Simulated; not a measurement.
Level of theory: DFT PBE, scalar-relativistic, plane waves, PAW. All cells share a 420 eV cutoff and Γ-centred k meshes spaced about 0.3 Å⁻¹ or finer (0.25 for metals, 2π included). No spin polarisation.

Temperature and zero-point effects are left out.

Compare these two cells of TeO5, each relaxed at this level.

A.

```
Te O
1.0
     4.13642    0.00000    0.00000
     0.00000    4.13642    0.00000
     0.00000    0.00000    3.99620
Te O
1 5
Direct
  0.00000 0.00000 0.00000
  0.50000 0.50000 0.64834
  0.50000 0.50000 0.35166
  0.50000 0.00000 0.00000
  0.00000 0.50000 0.00000
  0.00000 0.00000 0.50000
```

B.

```
Te O
1.0
     2.86555    1.65442    2.39769
    -2.86555    1.65442    2.39769
     0.00000   -3.30885    2.39769
Te O
1 5
Direct
  0.00000 0.00000 0.00000
  0.41771 0.41771 0.41771
  0.58229 0.58229 0.58229
  0.50000 0.00000 0.00000
  0.00000 0.50000 0.00000
  0.00000 0.00000 0.50000
```

**Question.** Which would you expect to be lower, and how large is the difference?

**Answer.** A is lower, by 35 meV/atom. A has space group P4/mmm (No. 123), 11.4 Å³/atom and no gap on its mesh; B has space group R-3m (No. 166), 11.4 Å³/atom and no gap. A and B both hold O–O pairs. In A, Te is surrounded by 6 O at 2.00–2.07 Å; O on a site of symmetry 4mm has 1 O at 1.19 Å; around O on a site of symmetry mmm lie 2 Te at 2.07 Å; 1 more site not described. In B, Te has 6 O at 2.04 Å; O on a site of symmetry 3m is surrounded by 1 O at 1.18 Å; O on a site of symmetry 2/m is surrounded by 2 Te at 2.04 Å. Both come from trial cells of a structure search, whose lowest cell (P-31m, 19.9 Å³/atom) lies 299 meV/atom below the lower of the two.

These runs have no spin–orbit coupling, which can matter for Te. Cells relaxed within their symmetry can be saddle points. Some types were kept out of the candidates beforehand, so the set may lack a known form.

Time and hardware: 3 of the runs behind this (PBE cell relaxation; inputs of 6 to 12 atoms) took 46 to 85 s of wall time each, on one thread of AMD EPYC 7R43 (Zen 3). Launch command: `dft run input.yaml --threads 1 --pin off --max-ram 2560MiB --backend cpu --events-out ev --progress --plain --runs-dir out`. The hosts were shared, so the times are rough. The program was a development build.
